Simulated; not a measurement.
(110) slab of zincblende BeTe, 17.8 Å thick as cut, bare faces

PAW, plane waves, no spin–orbit coupling unless named; atoms relaxed with PBEsol, the curve by HSE06. The curve holds the local part of the PAW potentials, so its shape inside matter depends on the files.

```cif
data_structure
_symmetry_space_group_name_H-M 'P 1'
_symmetry_Int_Tables_number 1
_cell_length_a 3.9631
_cell_length_b 5.6047
_cell_length_c 30.8341
_cell_angle_alpha 90.000
_cell_angle_beta 90.000
_cell_angle_gamma 90.000
_cell_volume 684.90
loop_
_atom_site_label
_atom_site_type_symbol
_atom_site_fract_x
_atom_site_fract_y
_atom_site_fract_z
_atom_site_occupancy
Be1 Be 0.00024 0.01157 0.72696 1
Be2 Be 0.00074 0.00747 0.46798 1
Be3 Be 0.00129 0.93589 0.22658 1
Be4 Be 0.00040 0.00800 0.59664 1
Be5 Be 0.00119 0.00771 0.33979 1
Be6 Be 0.50031 0.50778 0.66010 1
Be7 Be 0.50094 0.50793 0.40324 1
Be8 Be 0.50014 0.43603 0.77329 1
Be9 Be 0.50052 0.50757 0.53190 1
Be10 Be 0.50121 0.51143 0.27291 1
Te1 Te 0.00031 0.25663 0.66116 1
Te2 Te 0.00094 0.25780 0.40378 1
Te3 Te 0.00016 0.23834 0.79443 1
Te4 Te 0.00055 0.25761 0.53222 1
Te5 Te 0.00124 0.26066 0.27541 1
Te6 Te 0.50041 0.75785 0.59610 1
Te7 Te 0.50115 0.75654 0.33872 1
Te8 Te 0.50022 0.76081 0.72447 1
Te9 Te 0.50076 0.75757 0.46765 1
Te10 Te 0.50129 0.73817 0.20545 1
```

Planar mean of the electrostatic potential energy along the normal, from the vacuum level:

(z (Å), v (eV)): (0.00, 0.00), (0.29, 0.00), (0.71, 0.00), (1.00, 0.00), (1.28, 0.00), (1.71, 0.00), (2.00, 0.00), (2.43, 0.00), (2.71, 0.00), (3.00, 0.00), (3.43, -0.01), (3.71, -0.02), (4.00, -0.05), (4.43, -0.16), (4.71, -0.36), (5.00, -0.80), (5.42, -2.76), (5.71, -4.21), (6.14, -3.55), (6.42, -4.15), (6.71, -6.76), (7.14, -7.73), (7.42, -6.21), (7.71, -6.59), (8.14, -7.28), (8.42, -6.52), (8.71, -6.36), (9.14, -6.30), (9.42, -5.59), (9.85, -6.47), (10.14, -6.54), (10.42, -6.27), (10.85, -6.89), (11.13, -6.35), (11.42, -5.38), (11.85, -6.59), (12.13, -6.74), (12.42, -6.31), (12.85, -6.70), (13.13, -6.29), (13.56, -5.73), (13.85, -6.59), (14.13, -6.60), (14.56, -6.42), (14.85, -6.81), (15.13, -6.23), (15.56, -5.71), (15.85, -6.67), (16.13, -6.66), (16.56, -6.39), (16.84, -6.74), (17.13, -6.19), (17.56, -5.83), (17.84, -6.63), (18.27, -6.33), (18.56, -6.50), (18.84, -6.82), (19.27, -5.55), (19.56, -5.78), (19.84, -6.79), (20.27, -6.42), (20.56, -6.35), (20.84, -6.63), (21.27, -5.68), (21.56, -5.93), (21.98, -6.49), (22.27, -6.32), (22.55, -6.92), (22.98, -7.11), (23.27, -6.17), (23.55, -6.89), (23.98, -7.77), (24.27, -5.34), (24.55, -3.50), (24.98, -4.26), (25.27, -3.65), (25.70, -1.18), (25.98, -0.53), (26.27, -0.23), (26.69, -0.07), (26.98, -0.03), (27.27, -0.01), (27.69, 0.00), (27.98, 0.00), (28.26, 0.00), (28.69, 0.00), (28.98, 0.00), (29.41, 0.00), (29.69, 0.00), (29.98, 0.00), (30.41, 0.00), (30.69, 0.00)

Task: How far below the vacuum level do the top filled and the lowest empty level lie, by each functional?

Result: PBEsol: 5.20 and 3.69 eV (gap 1.51 eV, a 6×4×1 mesh); HSE06: 5.66 and 3.37 eV (gap 2.29 eV, a 4×3×1 mesh). Either level can be a surface state and not a band edge of the crystal.

Wall times: PBEsol single point (2 atoms), 2.2 s; PBEsol relaxation (20 atoms), 9.3 s; HSE06 single point (2 runs, 2 to 20 atoms), 24 to 38 s each. They ran on one NVIDIA GB300 GPU, with 8 threads of Arm Neoverse V2. Launch command of the longest: `dft run in.yaml --threads 8 --pin off --max-ram 76000MiB --runs-dir r --events-out ev --progress --plain --backend cuda --devices 0,`. Each time covers all that its run computed. The hosts were shared, so the times are rough. The program was a development build.
